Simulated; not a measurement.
## Energy, volume and coordination in ScAl4N

These are results of DFT PBE, scalar-relativistic, plane waves, PAW, not measurements. All cells share a 420 eV cutoff and Γ-centred k meshes spaced at most about 0.3 Å⁻¹ (about 0.25 or finer for metals, 2π included). Spin is collinear in cells that carry moments; the others ran without spin or lost their moments.

All energies are static (0 K, no zero-point motion). Rows are sorted by volume; energies count from the lowest form computed. Coordination counts Al or Sc atoms around N (for each partner element, those within 1.25 times its shortest distance or 1.15 times the sum of covalent radii, where it is the nearest in units of that sum or under 1.3; a plus sign parts groups by distance over the sum of covalent radii; the shortest distance is added where it exceeds 1.18 times the sum of covalent radii). The table shows 6 of 7 forms computed.

| row | form | source | atoms | coordination | V (Å³/atom) | gap on mesh (eV) | moments | ΔE (meV/atom) |
| --- | --- | --- | --- | --- | --- | --- | --- | --- |
| 1 | R3m | invented | 6 | N 3+3+1 | 16.5 | 0 | none | 0 |
| 2 | P6/mmm | invented | 6 | N 2 | 16.5 | 0 | none | 442 |
| 3 | P-6m2 | invented | 6 | N 6 | 16.9 | 0 | none | ? |
| 4 | F-43m | invented | 6 | N 4 from 3.2 Å | 17.0 | 0 | none | 615 |
| 5 | P-6m2 | invented | 6 | N 3 from 2.9 Å | 19.2 | 0 | parallel, 0.9 μB, with smaller opposite ones on Sc | 832 |
| 6 | F-43m | invented | 6 | N 4 | 21.5 | 0 | none | 155 |

The cell of row 3:

```yaml
crystal:
  lattice:
    - [6.46373, 0.00000, 0.00000]
    - [-3.23187, 5.59775, 0.00000]
    - [0.00000, 0.00000, 2.80373]
  atoms:
    - { symbol: Sc, position: [0.66667, 0.33333, 0.00000] }
    - { symbol: Al, position: [0.33333, 0.66667, 0.00000] }
    - { symbol: Al, position: [0.72836, 0.86418, 0.50000] }
    - { symbol: Al, position: [0.13582, 0.86418, 0.50000] }
    - { symbol: Al, position: [0.13582, 0.27164, 0.50000] }
    - { symbol: N, position: [0.00000, 0.00000, 0.00000] }
```

Problem. Estimate the missing energy, and say where the row ranks.

Solution. 62 meV/atom, which puts it above row 1 and below row 6. Counting Al or Sc atoms around N, row 3 has N 6 and the lowest form (row 1) has N 3+3+1.

An observed structure of this formula, if there is one, may be missing.

The magnetic state reached may not be the lowest. Cells relaxed within their symmetry can be saddle points. Some structure types and database cells were kept out of the candidates from the start, so a known form may be missing.

The energies follow how well nitrogen is bound to metal, not how densely the atoms pack. Rows 1 and 2 have the same volume yet lie 442 meV/atom apart, while the most open cell, row 6, ranks third. Among the forms with ordinary metal–nitrogen contacts, the energy rises as the nitrogen shell shrinks from 3+3+1 through 6 and 4 to 2. The two forms whose nearest contacts are stretched to 2.9 Å or more lie highest, since they forgo most of the strong polar bonding between N 2p and metal states.

In row 3 nitrogen sits in a trigonal prism of aluminium, with scandium well outside bonding range, so a low energy here doesn't require Sc–N bonds. The moment in row 5 probably reflects a partly open 2p shell on poorly bound nitrogen. Metallic character is expected throughout, as the metals supply far more valence electrons than nitrogen can accept. The ranking doesn't show whether any form would survive against separation into binary nitrides and Sc–Al intermetallics.
